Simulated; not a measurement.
All numbers below come from DFT PBE, scalar-relativistic, plane waves, PAW. Several structures of Hf2TaN2 were relaxed, and the powder pattern of one of them was computed from 10° to 70° in 2θ (λ = 1.5406 Å; lines under 1 % are left out).

Cu Kα1 powder pattern (kinematic, no thermal factors).
| 2θ (°) | relative intensity |
| --- | --- |
| 17.91 | 19 |
| 22.68 | 39 |
| 29.59 | 6 |
| 34.34 | 10 |
| 34.80 | 100 |
| 36.28 | 26 |
| 42.34 | 35 |
| 46.31 | 7 |
| 47.49 | 4 |
| 48.56 | 11 |
| 50.81 | 5 |
| 55.60 | 6 |
| 56.96 | 28 |
| 61.42 | 12 |
| 64.32 | 19 |
| 64.54 | 2 |
| 66.36 | 2 |
| 68.22 | 4 |
| 69.64 | 1 |

Problem. Which structure gives it?
A.

Space group I4/mmm (No. 139). a = 4.266 Å, b = 4.266 Å, c = 9.896 Å, α = 90.00°, β = 90.00°, γ = 90.00°
```tsv
atom	site	symmetry	x	y	z
Hf	4d	-4m2	0.5000	0.0000	0.2500
Ta	2a	4/mmm	0.0000	0.0000	0.0000
N	4e	4mm	0.0000	0.0000	0.2055
```

B.

Space group P-3m1 (No. 164). a = 3.402 Å, b = 3.402 Å, c = 8.377 Å, α = 90.00°, β = 90.00°, γ = 120.00°
```json
{"atom": "Hf", "site": "2d", "symmetry": "3m.", "x": "0.6667", "y": "0.3333", "z": "0.6742"}
{"atom": "Ta", "site": "1a", "symmetry": "-3m.", "x": "0.0000", "y": "0.0000", "z": "0.0000"}
{"atom": "N", "site": "2d", "symmetry": "3m.", "x": "0.6667", "y": "0.3333", "z": "0.3884"}
```

C.

Space group R-3m:H (No. 166). a = 3.129 Å, b = 3.129 Å, c = 24.737 Å, α = 90.00°, β = 90.00°, γ = 120.00°
| atom | site | symmetry | x | y | z |
| --- | --- | --- | --- | --- | --- |
| Hf | 6c | 3m | 0.6667 | 0.3333 | 0.8949 |
| Ta | 3a | -3m | 0.0000 | 0.0000 | 0.0000 |
| N | 6c | 3m | 0.0000 | 0.0000 | 0.7173 |

Solution. A. Its strongest line, at 2θ = 34.80°, has d = λ/(2 sin θ) = 2.576 Å and is the (1 1 2) reflection of the conventional I4/mmm cell with a = 4.266 Å, c = 9.896 Å. The others have their strongest lines at 32.2° (B); 33.8° (C).

The cells needn't be stable.
